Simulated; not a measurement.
Zn started on a Ga site in wurtzite GaN, 96 atoms, charge −1

Level of theory: DFT, PBEsol, PAW, plane waves.

Command:

```sh
dft run in.yaml --threads 8 --pin off --max-ram 118750MiB --runs-dir r --events-out ev --progress --plain --backend cuda --devices 0,
```

The input less its lattice and atoms:

```yaml
crystal:
  symmetry: { detect: false }
kpoints:
  mp_grid: { grid: [1, 1, 1], shift: [0.25, 0.25, 0.25] }
hamiltonian:
  xc: pbesol
total_charge: -1
scf:
  occupations: { method: fermi_dirac, width: 0.01 }
relax:
  f_tol: 0.03
  max_steps: 80
  escape_saddle: false
  adjacent_minimum: "off"
output:
  forces: true
  eigenvalues: true
  populations: true
  charged_corrections: { epsilon: 9.5 }
```

Start:

```
Ga N Zn
1.0
     9.54824    0.00000    0.00000
     0.00000   11.02535    0.00000
     0.00000    0.00000   10.37124
Ga N Zn
47 48 1
Direct
  0.16542 0.08203 0.25289
  0.16655 0.08024 0.74677
  0.00124 0.33510 0.25199
  0.99997 0.33503 0.75178
  0.50162 0.08268 0.24981
  0.49832 0.08191 0.74783
  0.33263 0.32971 0.25021
  0.33350 0.33263 0.74988
  0.16826 0.58595 0.25124
  0.16781 0.58013 0.75280
  0.99911 0.83300 0.25314
  0.00350 0.83241 0.75042
  0.83328 0.08780 0.25265
  0.83367 0.08769 0.75112
  0.66600 0.33433 0.25249
  0.66423 0.33263 0.74992
  0.49961 0.58282 0.24788
  0.49791 0.58103 0.75307
  0.33267 0.83512 0.24728
  0.33284 0.83283 0.74979
  0.83403 0.58341 0.24862
  0.83398 0.58316 0.75237
  0.66283 0.83268 0.25180
  0.66585 0.83167 0.75372
  0.99631 0.16975 0.50083
  0.99932 0.16354 0.99760
  0.33517 0.16409 0.49960
  0.33432 0.16582 0.99912
  0.16647 0.41395 0.49679
  0.16540 0.41475 0.00092
  0.99401 0.66752 0.49879
  0.99838 0.66746 0.00028
  0.66589 0.17052 0.50104
  0.66794 0.16637 0.00157
  0.49811 0.41427 0.99811
  0.33559 0.66488 0.49702
  0.33067 0.66647 0.99566
  0.16830 0.91921 0.49569
  0.16767 0.91453 0.99743
  0.83586 0.41647 0.49849
  0.83215 0.41922 0.00318
  0.66464 0.67008 0.49922
  0.66655 0.66438 0.99941
  0.50206 0.91515 0.50252
  0.50341 0.91761 0.99752
  0.83277 0.91600 0.49851
  0.83326 0.91791 0.99999
  0.00001 0.16816 0.18795
  0.00091 0.16680 0.68928
  0.33261 0.16724 0.18483
  0.33268 0.16863 0.68696
  0.16439 0.41937 0.18936
  0.16738 0.41545 0.68784
  0.99697 0.66666 0.18714
  0.99951 0.66563 0.68775
  0.66536 0.16804 0.18575
  0.66736 0.16380 0.68609
  0.50075 0.41188 0.19184
  0.49744 0.41589 0.68781
  0.33404 0.66633 0.18692
  0.33706 0.66358 0.68832
  0.16697 0.91921 0.18860
  0.16743 0.91179 0.68834
  0.83008 0.41749 0.18647
  0.83026 0.41468 0.68713
  0.66369 0.66550 0.18836
  0.66936 0.66492 0.68949
  0.50181 0.91795 0.18817
  0.50037 0.91980 0.69028
  0.83109 0.91631 0.19002
  0.83464 0.91724 0.68623
  0.17067 0.08483 0.44105
  0.16907 0.08278 0.94122
  0.00699 0.33252 0.43868
  0.00099 0.33178 0.93888
  0.50000 0.08369 0.44131
  0.50009 0.08521 0.93612
  0.33027 0.33240 0.43383
  0.33691 0.33180 0.93725
  0.16419 0.58572 0.44099
  0.17059 0.58389 0.93735
  0.00107 0.83139 0.44020
  0.99726 0.83292 0.93659
  0.83272 0.08244 0.43575
  0.83175 0.08549 0.93927
  0.66517 0.33347 0.43743
  0.66483 0.33410 0.93947
  0.50077 0.58483 0.43757
  0.49910 0.58387 0.93774
  0.33307 0.83612 0.43650
  0.33333 0.83234 0.93732
  0.83136 0.58454 0.43711
  0.83725 0.58408 0.93728
  0.66779 0.83459 0.43954
  0.66789 0.83305 0.93850
  0.49859 0.41384 0.49802
```

Steps:

| step | energy less the first (eV) | largest force component (eV/Å) |
| --- | --- | --- |
| start | 0.000 | 1.656 |
| 1 | -0.883 | 0.806 |
| 2 | -1.204 | 0.030 |
| 3 | -1.204 | 0.030 |
| 4 | -1.204 | 0.010 |

End:

```
Ga N Zn
1.0
     9.54824    0.00000    0.00000
     0.00000   11.02535    0.00000
     0.00000    0.00000   10.37124
Ga N Zn
47 48 1
Direct
  0.16673 0.08350 0.25044
  0.16673 0.08357 0.74954
  0.99989 0.33379 0.25070
  0.99990 0.33363 0.74925
  0.49992 0.08335 0.25024
  0.49993 0.08366 0.74921
  0.33336 0.33331 0.25139
  0.33461 0.33393 0.74961
  0.16680 0.58305 0.25020
  0.16703 0.58291 0.74924
  0.99989 0.83310 0.25006
  0.99990 0.83296 0.74990
  0.83307 0.08348 0.25045
  0.83309 0.08356 0.74952
  0.66647 0.33329 0.25138
  0.66521 0.33391 0.74958
  0.49992 0.58316 0.25133
  0.49991 0.58188 0.74957
  0.33316 0.83297 0.25034
  0.33331 0.83300 0.74954
  0.83301 0.58304 0.25018
  0.83277 0.58291 0.74923
  0.66667 0.83297 0.25034
  0.66651 0.83298 0.74954
  0.99994 0.16726 0.49926
  0.99996 0.16680 0.99996
  0.33308 0.16800 0.49909
  0.33326 0.16659 0.99998
  0.16836 0.41563 0.49917
  0.16665 0.41643 0.99997
  0.99995 0.66566 0.49969
  0.99997 0.66619 0.99989
  0.66689 0.16801 0.49908
  0.66670 0.16659 0.99998
  0.49998 0.41655 0.99950
  0.33488 0.66607 0.49915
  0.33335 0.66658 0.99998
  0.16620 0.91654 0.49990
  0.16662 0.91663 0.99997
  0.83155 0.41562 0.49915
  0.83328 0.41643 0.99995
  0.66507 0.66606 0.49913
  0.66662 0.66659 0.99997
  0.49998 0.91676 0.49945
  0.49998 0.91668 0.99990
  0.83369 0.91653 0.49991
  0.83332 0.91664 0.99995
  0.99994 0.16676 0.18824
  0.99995 0.16662 0.68802
  0.33334 0.16598 0.18770
  0.33309 0.16644 0.68815
  0.16629 0.41684 0.18762
  0.16668 0.41646 0.68820
  0.99996 0.66659 0.18813
  0.99995 0.66647 0.68823
  0.66658 0.16598 0.18769
  0.66684 0.16642 0.68814
  0.49997 0.41660 0.18758
  0.49995 0.41658 0.69470
  0.33276 0.66682 0.18768
  0.33331 0.66681 0.68818
  0.16648 0.91663 0.18815
  0.16638 0.91654 0.68846
  0.83361 0.41684 0.18760
  0.83325 0.41647 0.68819
  0.66717 0.66682 0.18767
  0.66661 0.66681 0.68816
  0.49996 0.91633 0.18819
  0.49997 0.91659 0.68810
  0.83344 0.91663 0.18813
  0.83352 0.91653 0.68845
  0.16576 0.08232 0.43842
  0.16629 0.08309 0.93806
  0.99985 0.33377 0.43850
  0.99987 0.33316 0.93781
  0.49989 0.08311 0.43830
  0.49989 0.08311 0.93780
  0.32822 0.33045 0.43605
  0.33251 0.33277 0.93895
  0.16666 0.58330 0.43830
  0.16653 0.58326 0.93780
  0.99985 0.83250 0.43829
  0.99987 0.83305 0.93831
  0.83398 0.08231 0.43841
  0.83346 0.08308 0.93804
  0.67148 0.33046 0.43604
  0.66724 0.33276 0.93893
  0.49986 0.58872 0.43605
  0.49988 0.58404 0.93892
  0.33239 0.83421 0.43839
  0.33312 0.83347 0.93805
  0.83311 0.58329 0.43828
  0.83323 0.58325 0.93779
  0.66734 0.83420 0.43838
  0.66664 0.83347 0.93804
  0.49995 0.41656 0.50059
```

The run converged.

Time: 8.3 s of wall time on one NVIDIA GB300 with 8 processor threads, on a host shared with other runs; peak host memory 2.3 GiB.

(1) How much energy did the relaxation gain, and which atom moved most?

The one k point has no symmetry partners, which can distort the end along one axis.

## Answers

(1) 1.20 eV in 4 steps, from a start with small random displacements; atom 59 (N) moved 0.08 Å, the median atom 0.04 Å (drift of the whole cell removed).
